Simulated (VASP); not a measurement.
# From an unnamed-code input to VASP: InAs (strained wurtzite)

Unnamed-code input

```yaml
crystal:
  lattice:
    - [4.3120589091, 0.0, 0.0]
    - [-2.1560294546, 3.7343525579, 0.0]
    - [0.0, 0.0, 6.8667952373]
  atoms:
    - { symbol: In, position: [0.3333333333, 0.6666666667, -0.0024245833] }
    - { symbol: In, position: [0.6666666667, 0.3333333333, 0.4975754167] }
    - { symbol: As, position: [0.3333333333, 0.6666666667, 0.3774245833] }
    - { symbol: As, position: [0.6666666667, 0.3333333333, 0.8774245833] }
kpoints:
  mp_grid: { grid: [12, 12, 4] }
  band_path:
    path:
      - [0.0, 0.0, 0.0]
      - [0.5, 0.0, 0.0]
      - [0.3333333333, 0.3333333333, 0.0]
      - [0.0, 0.0, 0.5]
      - [0.5, 0.0, 0.5]
      - [0.3333333333, 0.3333333333, 0.5]
      - [-0.013021, 0.003906, 0.0]
    npoints: 1
hamiltonian:
  xc: pbe
scf:
  occupations: { method: fermi_dirac, width: 0.02 }
  n_extra_bands: 5
output:
  forces: true
  stress: true
  eigenvalues: true
```

Problem. Which VASP files do the same job?

Solution. 

INCAR

```
NELM = 120
ISIF = 2
ENCUT = 520
GGA = PE
LWAVE = .FALSE.
ISMEAR = -1
IBRION = -1
NBANDS = 26
LREAL = .FALSE.
LCHARG = .FALSE.
PREC = Accurate
NSW = 0
LASPH = .TRUE.
EDIFF = 1E-7
SIGMA = 0.02
```

KPOINTS

```
KPOINTS created by Atomic Simulation Environment
0
Gamma
12 12 4
0 0 0
```

KPOINTS_OPT

```
special points
7
Reciprocal
0.0000000000 0.0000000000 0.0000000000 1
0.5000000000 0.0000000000 0.0000000000 1
0.3333333333 0.3333333333 0.0000000000 1
0.0000000000 0.0000000000 0.5000000000 1
0.5000000000 0.0000000000 0.5000000000 1
0.3333333333 0.3333333333 0.5000000000 1
-0.0130210000 0.0039060000 0.0000000000 1
```

POSCAR

```
In As
 1.0000000000000000
     4.3120589091025323    0.0000000000288676    0.0000000000000000
    -2.1560294545762662    3.7343525578833732    0.0000000000000000
     0.0000000000000000    0.0000000000000000    6.8667952372999999
 In  As
   2   2
Cartesian
 -0.0000000000166669  2.4895683719318713 -0.0166491167593261
  2.1560294545429324  1.2447841859803694  3.4167485018906740
 -0.0000000000166669  2.4895683719318713  2.5916973307468263
  2.1560294545429324  1.2447841859803694  6.0250949493968253
```

VASP ran with the recommended PBE PAW datasets (36 valence electrons in the cell). Other inputs would serve too.

```json
{"": "gap between bands v and c", "unnamed code": "0.00 eV", "VASP": "0.00 eV"}
{"": "least direct gap", "unnamed code": "0.04 eV", "VASP": "0.04 eV"}
{"": "pressure", "unnamed code": "3.9 GPa", "VASP": "4.0 GPa"}
{"": "largest force", "unnamed code": "0.02 eV/Å", "VASP": "0.02 eV/Å"}
```

The two codes use different PAW datasets and cutoffs. VASP's cell holds 36 valence electrons and the unnamed code's 56. The unnamed code's stress includes a Pulay correction; VASP's doesn't.

Cost: the PBE single point behind this (4 atoms in its input) took 2.4 min (wall time) on one MPI rank of Intel Xeon Platinum 8488C. Command: `mpirun -np 1 vasp_std`. The host was shared with other jobs, which can slow a run.
